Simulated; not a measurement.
## Structure search for Ho4S

All numbers below come from DFT PBE, scalar-relativistic, plane waves, PAW, and for the lanthanide a 4f-in-core norm-conserving potential. Settings: cutoff 690 eV, Γ-centred meshes spaced at most about 0.3 Å⁻¹, and about 0.25 Å⁻¹ or finer for metals (2π included), Gaussian smearing. No spin polarisation.

Energies over the elements count from the elements' standard structures at the same level, with no fitted energy shifts.

Temperature and zero-point effects are left out. Only the structures computed here compete, so a lower one can exist. The reference form of S is held partly by dispersion forces, which this level lacks.

Invented guesses were relaxed alike, and ends that match in structure were merged. ΔE counts from the first row. Coordination counts Ho atoms around S (those within 1.25 times the shortest such distance or 1.15 times the sum of covalent radii).

```tsv
#	reached from	type and space group	atoms	Å³/atom	coordination	ΔE (meV/atom)	gap on mesh (eV)
1	Co4H type (P-3m1)	P-3m1 (No. 164)	5	27.8	S 6	0	0.00
2	In4Pb type (C2/m), changed on relaxing	R-3m (No. 166)	5	27.8	S 6	16	0.00
3	PbF4 type (I4/mmm)	I4/mmm (No. 139)	5	28.6	S 6	97	0.00
4	random cell	Pm-3m (No. 221)	5	28.9	S 6	120	0.00
```

The lowest: Space group P-3m1 (No. 164), trigonal, a = 3.659 Å, c = 11.974 Å. Around Ho on its first site lie 3 S at 2.72 Å, 9 Ho at 3.57–3.66 Å and 3 Ho at 4.04 Å; Ho on its second site has 12 Ho at 3.49–3.66 Å; S has 6 Ho at 2.72 Å. Its energy over the elements is −0.75 eV/atom. Whether it is stable depends on the other phases of the system, which aren't compared here. An observed structure of this formula, if there is one, may be missing.

```
Ho S
1.0
     3.65890    0.00000    0.00000
    -1.82945    3.16870    0.00000
     0.00000    0.00000   11.97416
Ho S
4 1
Direct
  0.33333 0.66667 0.85635
  0.33333 0.66667 0.38425
  0.66667 0.33333 0.14365
  0.66667 0.33333 0.61575
  0.00000 0.00000 0.00000
```

The second: Space group R-3m (No. 166), trigonal, a = 3.637 Å, c = 36.345 Å. Ho on its first site has 3 S at 2.72 Å, 9 Ho at 3.59–3.64 Å and 3 Ho at 4.04 Å; around Ho on its second site lie 12 Ho at 3.54–3.64 Å; S is surrounded by 6 Ho at 2.72 Å. Counting Ho atoms around S, the first and the second both have S 6. Cells relaxed within their symmetry can be saddle points. Some structure types and database cells were kept out of the candidates from the start, so a known form may be missing.

The lanthanide is trivalent by construction, without f bands, f moments or other valences. The reference runs of the other elements, and any phases without the lanthanide, used 420 eV, which shifts energies against them by under 10 meV/atom. The lanthanide's reference is the lowest of its hcp, dhcp and fcc cells.
